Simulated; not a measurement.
Computed with DFT PBE, scalar-relativistic, plane waves, PAW. The screen uses 420 eV, coarse Γ-centred meshes (up to 0.6 Å⁻¹ on the start cell), Gaussian smearing of 0.2 eV, tolerances of 0.08 eV/Å and 0.8 GPa and 16 steps at most, with the symmetry of each start kept. No spin polarisation. Energies are free energies per atom, good to about 0.1 eV/atom between metallic cells, end volumes are rough, and groups of ends are read at 0.1 Å.

Two trial cells of Hf₂Br, not yet relaxed:

A.

Space group P-3m1 (No. 164). a = 3.350 Å, b = 3.350 Å, c = 14.450 Å, α = 90.00°, β = 90.00°, γ = 120.00°
```json
{"atom": "Hf", "site": "2d", "symmetry": "3m.", "x": "0.6667", "y": "0.3333", "z": "0.2600"}
{"atom": "Hf", "site": "2d", "symmetry": "3m.", "x": "0.3333", "y": "0.6667", "z": "0.0870"}
{"atom": "Br", "site": "2d", "symmetry": "3m.", "x": "0.3333", "y": "0.6667", "z": "0.3890"}
```

B.

Space group I4/mmm (No. 139). a = 4.595 Å, b = 4.595 Å, c = 15.920 Å, α = 90.00°, β = 90.00°, γ = 90.00°
```tsv
atom	site	symmetry	x	y	z
Hf	4c	mmm.	0.5000	0.0000	0.0000
Hf	4e	4mm	0.0000	0.0000	0.3208
Br	4e	4mm	0.0000	0.0000	0.1343
```

Question: Which is lower as given, and which after relaxing?

Answer: As given, A is lower by 1.17 eV/atom. Relaxed, A is lower by 0.84 eV/atom, so the order holds. A goes from P-3m1 at 23.4 Å³/atom to P-3m1 at 24.5 Å³/atom and gains 0.03 eV/atom. B goes from I4/mmm at 28.0 Å³/atom to I4/mmm at 21.2 Å³/atom and gains 0.36 eV/atom. The closest pair in A goes from Hf–Br at 2.69 Å to Hf–Br at 2.76 Å. The closest pair in B goes from Hf–Br at 2.97 Å to Hf–Br at 2.78 Å. At the end: counting Br atoms around Hf (those within 1.25 times the shortest such distance or 1.15 times the sum of covalent radii; the shortest distance is added where it exceeds 1.18 times the sum of covalent radii; a slash parts the counts of unlike sites), A has Hf 1 from 4.4 Å/3 and B has Hf 4/5.

Weakly bound directions are ill-defined at this level, which has no dispersion term (P-3m1), and this can change margins and order among such cells. Spin–orbit coupling, which can matter for Hf, is left out.

Time and hardware: of two of the runs behind this (PBE cell relaxation; inputs of 6 atoms), the shorter took 82 s of wall time and the longer 2.8 min, on one thread of Intel Xeon at 2.5 GHz (Skylake/Cascade Lake). Launch command: `dft run input.yaml --threads 1 --pin off --max-ram 2560MiB --backend cpu --events-out ev --progress --plain --runs-dir out`. The hosts were shared, so the times are rough. The program was a development build.
